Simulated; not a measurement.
Relaxed sheet of GaH2N (a trial structure of the chair type):

```yaml
crystal:
  lattice:
    - [3.20734, 0.00000, 0.00000]
    - [-1.60367, 2.77764, 0.00000]
    - [0.00000, 0.00000, 32.00000]
  periodic: [true, true, false]
  atoms:
    - { symbol: Ga, position: [0.33333, 0.66667, 0.51116] }
    - { symbol: N, position: [0.66667, 0.33333, 0.48863] }
    - { symbol: H, position: [0.33333, 0.66667, 0.55953] }
    - { symbol: H, position: [0.66667, 0.33333, 0.45662] }
```

Computed with DFT PBE+D3(BJ), scalar-relativistic, plane waves, PAW. Plane waves to 420 eV, a k mesh through Γ of 9×9×1 on the computed 4-atom cell and Gaussian smearing (0.02 eV); no spin polarisation. The sheet is isolated along c (Coulomb cut-off).

Atoms relax at each strain; stress is positive in compression. Unstrained: gap 2.97 eV, thickness 3.293 Å.

Problem. Which strain in the plane gives ΔE (meV/cell) = 8.2, σxx (N/m) = -1.46, σyy (N/m) = -0.49?

Solution. Strain along x (y held) of +2 %. Stress that grows in proportion gives ΔE = ½σεA, with A = 8.91 Å² unstrained, so ε is about +2.0 %; negative stress means stretching. The gap is then 2.93 eV.

An odd mesh misses points on the zone edge, so a gap read on it can be too wide.

Wall time of the runs with 4 atoms in the input, where recorded: PBE+D3(BJ) cell relaxation, 16 s; PBE+D3(BJ) relaxation (3 runs), 51 to 57 s each. They ran on one thread (processor not recorded). This isn't a like-for-like benchmark. The program was a development build.
